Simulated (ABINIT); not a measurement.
# CrB2 (Fm-3m) in ABINIT: further runs, part 2 of 2

ABINIT 10.8.3 (patched build). The steps go on from the part before.

### 3 Single point, PBE+U, collinear spin, ferromagnetic start (cell squeezed)

Contents of run.abi:

```
# Pseudopotentials
pp_dirpath "./"
pseudos "Cr.GGA_PBE-JTH.xml, B.GGA_PBE-JTH.xml"

# Structure
acell 3*1.0 Angstrom
rprim
     0.0000000000     2.3428011423     2.3428011423
     2.3428011423     0.0000000000     2.3428011423
     2.3428011423     2.3428011423     0.0000000000
ntypat 2
znucl 24 5
natom 3
typat 1 2 2
xred
     0.0000000000     0.0000000000     0.0000000000
     0.2500000000     0.2500000000     0.2500000000
     0.7500000000     0.7500000000     0.7500000000
chkprim 0
chksymtnons 0
tolsym 1.0e-6

# Plane-wave basis
ecut 17.0
pawecutdg 34.0
pawxcdev 0

# k points
kptopt 1
ngkpt 8 8 8
nshiftk 1
shiftk 0.0 0.0 0.0

# Exchange and correlation
ixc 11

# Bands and occupations
nband 15
occopt 3
tsmear 0.00183747

# Spin
nsppol 2
spinat
     0.0000000000     0.0000000000     3.0000000000
     0.0000000000     0.0000000000     0.0000000000
     0.0000000000     0.0000000000     0.0000000000

# DFT+U
usepawu 1
lpawu 2 -1
upawu 6.2 0.0 eV
jpawu 0.7 0.0 eV

# SCF cycle
nstep 100
tolvrs 1.0e-9

# Output
iomode 3
prtwf 0
prtden 0
prteig 0
prtebands 0
```

Potentials or basis: JTH PAW PBE v2.0.

Command:

```console
> abinit run.abi > log 2>&1
```

run.abo:

```text
.Version 10.8.3 of ABINIT
 Symmetries : space group Fm -3 m (#225); Bravais cF (face-center cubic)
================================================================================
 Values of the parameters that define the memory need of the present run
     intxc =       0    ionmov =       0      iscf =      17    lmnmax =      18
     lnmax =       6     mgfft =      24  mpssoang =       3    mqgrid =    3001
     natom =       3  nloc_mem =       2    nspden =       2   nspinor =       1
    nsppol =       2      nsym =      48    n1xccc =       1    ntypat =       2
    occopt =       3   xclevel =       2
       mpw =         604          nfft =       13824          nkpt =          29
 PAW method is used; the additional fine FFT grid is defined by:
   mgfftf=        36    nfftf =     46656
================================================================================
================================================================================

--------------------------------------------------------------------------------
------------- Echo of variables that govern the present computation ------------
--------------------------------------------------------------------------------
 -outvars: echo values of preprocessed input variables --------
            acell      1.8897261259E+00  1.8897261259E+00  1.8897261259E+00 Bohr
              amu      5.19961000E+01  1.08110000E+01
          chkprim           0
      chksymtnons           0
             ecut      1.70000000E+01 Hartree
              ixc          11
            jpawu      2.57245255E-02  0.00000000E+00 Hartree
         kptrlatt        8    0    0      0    8    0      0    0    8
[... 296 lines left out ...]
Total energy        : -1.10027607047832E+03
Total energy DC     : -1.10027607208293E+03
Total energy (eV)   : -2.99400371309958E+04
Total energy DC (eV): -2.99400371746594E+04
...

 Cartesian components of stress tensor (hartree/bohr^3)
  sigma(1 1)= -1.08576566E-03  sigma(3 2)=  0.00000000E+00
  sigma(2 2)= -1.08576566E-03  sigma(3 1)=  0.00000000E+00
  sigma(3 3)= -1.08576566E-03  sigma(2 1)=  0.00000000E+00

-Cartesian components of stress tensor (GPa)         [Pressure=  3.1944E+01 GPa]
- sigma(1 1)= -3.19443287E+01  sigma(3 2)=  0.00000000E+00
- sigma(2 2)= -3.19443287E+01  sigma(3 1)=  0.00000000E+00
- sigma(3 3)= -3.19443287E+01  sigma(2 1)=  0.00000000E+00

== END DATASET(S) ==============================================================
================================================================================

 -outvars: echo values of variables after computation  --------
            acell      1.8897261259E+00  1.8897261259E+00  1.8897261259E+00 Bohr
           etotal     -9.2843536426E+01
            fcart     -0.0000000000E+00 -0.0000000000E+00 -0.0000000000E+00
                      -0.0000000000E+00 -0.0000000000E+00 -0.0000000000E+00
                      -0.0000000000E+00 -0.0000000000E+00 -0.0000000000E+00
            rprim      0.0000000000E+00  2.3428011423E+00  2.3428011423E+00
                       2.3428011423E+00  0.0000000000E+00  2.3428011423E+00
                       2.3428011423E+00  2.3428011423E+00  0.0000000000E+00
           strten     -1.0857656621E-03 -1.0857656621E-03 -1.0857656621E-03
                       0.0000000000E+00  0.0000000000E+00  0.0000000000E+00
           xangst      0.0000000000E+00  0.0000000000E+00  0.0000000000E+00
                       1.1714005711E+00  1.1714005711E+00  1.1714005711E+00
                       3.5142017134E+00  3.5142017134E+00  3.5142017134E+00
             xred      0.0000000000E+00  0.0000000000E+00  0.0000000000E+00
                       2.5000000000E-01  2.5000000000E-01  2.5000000000E-01
                       7.5000000000E-01  7.5000000000E-01  7.5000000000E-01
 Calculation completed.
```

Run time: 38 s. Hardware: 1 thread of Arm Neoverse V2, shared host; peak memory 0.13 GiB.

What came out:

| Quantity | Value |
| --- | --- |
| Free energy | -2526.4013 eV |
| Band gap on the k mesh | none (metal or under the smearing width) |
| Net moment | 2.26 μB per cell |
| Site moments | Cr +2.41; B -0.09 μB |
| Valence electrons inside the program's atomic spheres | Cr 12.51; B 1.74 |

Levels at points of the mesh, in eV from the Fermi level:
Spin up:
```tsv
k point	band 8	band 9	band 10	band 11	band 12	band 13	band 14	band 15
(0.00, 0.00, 0.00)	-5.21	-2.59	-2.59	3.32	6.19	6.19	6.19	6.99
(0.50, 0.00, 0.00)	-4.63	-1.80	-1.80	-1.11	1.52	1.52	4.60	6.86
(0.50, 0.50, 0.00)	-2.55	-2.55	-1.95	-1.69	-1.69	-0.77	5.96	8.70
```
Spin down:
```tsv
k point	band 5	band 6	band 7	band 8	band 9	band 10	band 11	band 12	band 13	band 14
(0.00, 0.00, 0.00)	-12.85	-3.74	-3.74	-3.74	3.01	3.04	3.04	5.98	5.98	5.98
(0.50, 0.00, 0.00)	-9.06	-8.12	-2.52	-2.52	1.24	1.48	1.48	3.33	3.33	4.32
(0.50, 0.50, 0.00)	-7.24	-6.86	-5.46	-2.58	-2.58	1.37	1.37	3.47	4.30	8.57
```

Eigenvalues of the final occupation matrices:
```tsv
site	spin	trace	eigenvalues
atom 1	1	3.15	0.57 0.57 0.57 0.73 0.73
atom 1	2	0.75	0.06 0.06 0.21 0.21 0.21
```

Caveat: the cutoff is too short for stress, so the log's stress isn't used; a cell with one magnetic atom can't hold antiferromagnetic order, which such compounds often take; the U is typed as a test and isn't derived for this compound.

### 4 Phonons, PBE+U, collinear spin, ferromagnetic start (volume scaled by 0.92)

Contents of run.abi:

```
# Datasets
ndtset 2

# Pseudopotentials
pp_dirpath "./"
pseudos "Cr.GGA_PBE-JTH.xml, B.GGA_PBE-JTH.xml"

# Structure
acell 6.2610805627 6.2610805627 6.2610805627
rprim
     0.0000000000     0.7071067812     0.7071067812
     0.7071067812     0.0000000000     0.7071067812
     0.7071067812     0.7071067812     0.0000000000
ntypat 2
znucl 24 5
natom 3
typat 1 2 2
chkprim 0
chksymtnons 0
tolsym 1.0e-6
xred
            0.0            0.0            0.0
            1/4            1/4            1/4
            3/4            3/4            3/4

# Plane-wave basis
ecut 17.0
pawecutdg 34.0
pawxcdev 0

# k points
ngkpt 6 6 6
nshiftk 4
shiftk
     0.5000000000     0.5000000000     0.5000000000
     0.5000000000     0.0000000000     0.0000000000
     0.0000000000     0.5000000000     0.0000000000
     0.0000000000     0.0000000000     0.5000000000

# Exchange and correlation
ixc 11

# Bands and occupations
nband 19
occopt 3
tsmear 0.05 eV

# Spin
nsppol 2
spinat
     0.0000000000     0.0000000000     3.0000000000
     0.0000000000     0.0000000000     0.0000000000
     0.0000000000     0.0000000000     0.0000000000

# DFT+U
usepawu 1
lpawu 2 -1
upawu 6.2 0.0 eV
jpawu 0.7 0.0 eV
dmatpuopt 1

# SCF cycle
nstep 80

# Output
prteig 0
prtebands 0
prtwf 0
prtden 0
prtpot 0

# Dataset 1: ground state
kptopt1 1
tolvrs1 1.0e-11
prtwf1 1
tolwfr1 1.0e-14
nbdbuf1 4
nline1 6

# Dataset 2: response at q = 0 to atomic displacements
rfphon2 1
rfatpol2 1 3
rfdir2 1 1 1
getwfk2 1
kptopt2 2
nqpt2 1
qpt2 0.0 0.0 0.0
tolvrs2 1.0e-9
```

Contents of mrgddb.in:

```
merged_DDB
CrB2
2
runo_DS1_DDB
runo_DS2_DDB
```

Contents of anaddb.abi:

```
ddb_filepath "merged_DDB"
output_file "anaddb.abo"
outdata_prefix "ana"
asr 1
chneut 0
dipdip 0
dieflag 0
enunit 0
eivec 1
nph1l 1
qph1l 0.0 0.0 0.0 1.0
```

Potentials or basis: JTH PAW PBE v2.0.

Command:

```console
> abinit run.abi > log 2>&1
> mrgddb < mrgddb.in > mrgddb.log 2>&1
> anaddb anaddb.abi > anaddb.log 2>&1
```

run.abo:

```text
.Version 10.8.3 of ABINIT
 DATASET    1 : space group Fm -3 m (#225); Bravais cF (face-center cubic)
================================================================================
 Values of the parameters that define the memory need for DATASET  1.
     intxc =       0    ionmov =       0      iscf =      17    lmnmax =      18
     lnmax =       6     mgfft =      24  mpssoang =       3    mqgrid =    3001
     natom =       3  nloc_mem =       2    nspden =       2   nspinor =       1
    nsppol =       2      nsym =      48    n1xccc =       1    ntypat =       2
    occopt =       3   xclevel =       2
       mpw =         590          nfft =       13824          nkpt =          28
 PAW method is used; the additional fine FFT grid is defined by:
   mgfftf=        36    nfftf =     46656
================================================================================
================================================================================

 DATASET    2 : space group Fm -3 m (#225); Bravais cF (face-center cubic)
[... 834 lines left out ...]
 -outvars: echo values of variables after computation  --------
            acell      6.2610805627E+00  6.2610805627E+00  6.2610805627E+00 Bohr
           etotal1    -9.2848579071E+01
           etotal2     2.4587787741E+00
            fcart1     3.9596210618E-32 -3.9596210618E-32 -3.9596210618E-32
                      -7.9192421237E-32  7.9192421237E-32  7.9192421237E-32
                       3.9596210618E-32 -3.9596210618E-32 -3.9596210618E-32
            fcart2     0.0000000000E+00  0.0000000000E+00  0.0000000000E+00
                       0.0000000000E+00  0.0000000000E+00  0.0000000000E+00
                       0.0000000000E+00  0.0000000000E+00  0.0000000000E+00
            rprim      0.0000000000E+00  7.0710678120E-01  7.0710678120E-01
                       7.0710678120E-01  0.0000000000E+00  7.0710678120E-01
                       7.0710678120E-01  7.0710678120E-01  0.0000000000E+00
           strten1    -8.9939740021E-04 -8.9939740021E-04 -8.9939740021E-04
                       0.0000000000E+00  0.0000000000E+00  0.0000000000E+00
           strten2     0.0000000000E+00  0.0000000000E+00  0.0000000000E+00
                       0.0000000000E+00  0.0000000000E+00  0.0000000000E+00
           xangst      0.0000000000E+00  0.0000000000E+00  0.0000000000E+00
                       1.1714005704E+00  1.1714005704E+00  1.1714005704E+00
                       3.5142017112E+00  3.5142017112E+00  3.5142017112E+00
             xred      0.0000000000E+00  0.0000000000E+00  0.0000000000E+00
                       2.5000000000E-01  2.5000000000E-01  2.5000000000E-01
                       7.5000000000E-01  7.5000000000E-01  7.5000000000E-01
 Calculation completed.
```

It took 9.4 min on 1 thread of Arm Neoverse V2, shared host; peak memory 0.8 GiB.

Results:

```
Free energy                                             : -2526.5385 eV
Net moment                                              : 1.93 μB per cell
Site moments                                            : Cr +2.02; B -0.07 μB
Highest phonon frequency at Γ, LO-TO splitting left out : 606 cm⁻¹
```

Phonon frequencies in cm⁻¹ (negative: imaginary):
```
              q point                    frequencies
(0.000, 0.000, 0.000)  0 0 0 216 216 216 606 606 606
```

Caveat: the cutoff is too short for stress, so the log's stress isn't used; a cell with one magnetic atom can't hold antiferromagnetic order, which such compounds often take; the U is typed as a test and isn't derived for this compound.
